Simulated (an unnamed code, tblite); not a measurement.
AgF: GFN2-xTB, run from Python

These are simulated results from tblite 0.8.0, not measurements. The cell was built from a prototype and was relaxed with r2SCAN in plane waves (unnamed code). Not every such cell is a known phase. All runs are without spin polarisation.

Space group Pm-3m (No. 221), cubic; a = 2.976 Å in the conventional setting, 13.17 Å³ an atom. Ag is surrounded by 8 F at 2.58 Å; F is surrounded by 8 Ag at 2.58 Å.

tblite solves periodic systems at the zone centre alone, so the script builds a cluster of 3×3×3 conventional cells (54 atoms), which folds in a coarse mesh of k points.

run.py reads:

```python
import json
from ase import Atoms
from ase.build import make_supercell
from ase.units import Bohr, GPa, Hartree
from tblite.interface import Calculator

atoms = Atoms(['Ag', 'F'],
              cell=[[2.975642, -0.0, -0.0], [-0.0, 2.975642, 0.0], [0.0, 0.0, 2.975642]],
              scaled_positions=[[0.0, 0.0, -0.0], [0.5, 0.5, 0.5]],
              pbc=True)
cluster = make_supercell(atoms, [[3, 0, 0], [0, 3, 0], [0, 0, 3]])
calc = Calculator('GFN2-xTB', cluster.numbers, cluster.positions / Bohr, lattice=cluster.cell[:] / Bohr, periodic=cluster.pbc)
calc.set('temperature', 0.02 / Hartree)
calc.set('max-iter', 150)
res = calc.singlepoint()
levels = res.get('orbital-energies') * Hartree
nv = round(res.get('orbital-occupations').sum() / 2)
cells = len(cluster) // len(atoms)
out = {'energy_per_cell': res.get('energy') * Hartree / cells, 'homo': levels[nv - 1], 'lumo': levels[nv],
       'stress': (-res.get('virial') * Hartree / cluster.get_volume() / GPa).tolist(), 'charges': res.get('charges')[:len(atoms)].tolist(), 'electrons': 2 * nv / cells}
json.dump(out, open('results.json', 'w'))
for key, value in out.items():
    print(key, value)
```

Command: `python run.py`.

Output:

```
------------------------------------------------------------
  cycle        total energy    energy error   density error
------------------------------------------------------------
      1     -233.0281724449  -2.3324233E+02   2.4703199E-01
      2     -234.9218004618  -1.8936280E+00   1.1540285E-01
      3     -234.9334371075  -1.1636646E-02   5.8844744E-02
      4     -234.9366199158  -3.1828083E-03   4.4291947E-03
      5     -234.9375439594  -9.2404362E-04   2.3099548E-03
      6     -234.9377478932  -2.0393383E-04   6.7955624E-04
      7     -234.9377952218  -4.7328601E-05   1.8458020E-04
      8     -234.9377968938  -1.6719578E-06   2.9391158E-05
      9     -234.9377969142  -2.0399654E-08   3.1051945E-07
------------------------------------------------------------

energy_per_cell -236.777151242435
homo -11.353749427089863
lumo -11.119065009039602
stress [[8.406075377076455, -4.045274165204249e-07, -4.045274222607631e-07], [-4.0452741651900745e-07, 8.406075377077183, -4.045302116997654e-07], [-4.0452742225903464e-07, -4.0453021169327604e-07, 8.406075377077277]]
charges [0.2584207175528061, -0.25841721138241613]
electrons 18.0
```

The cycle table is in hartree for the whole cluster, and the lines after it are in eV (the energy for one cell). The printed stress is in GPa and positive in compression, and the pressure is its mean diagonal.

GFN2-xTB gives a gap of 0.23 eV. On the same cell, plane-wave PBE (unnamed code, 8×8×8 k points and the special points) gives no gap (an overlap of 0.56 eV at the points read) and r2SCAN a gap of 0.04 eV; on shared hosts these took about 1.6 and 3 core-seconds on the 2-atom cell. xTB was fitted to molecules, so gaps, charges and pressures of solids can be far off, and the gap also depends on the size of the cluster.

The same script was run on cells scaled at fixed shape and fractional coordinates:

```csv
volume (Å³/atom),energy (meV/atom),"pressure (GPa, positive in compression)",gap (eV)
11.59,166.9,27.17,1.17
12.38,60.0,16.30,0.65
13.17,0.0,8.41,0.23
13.96,-29.6,4.31,0.07
14.75,-40.9,0.44,0.00
```

The minimum lies beyond the largest of these volumes.

xTB was fitted mostly to molecules, and a small cluster samples few k points, so gaps, pressures and kinks along a curve can be far from a solid's.

The runs are scalar-relativistic, without spin-orbit coupling.
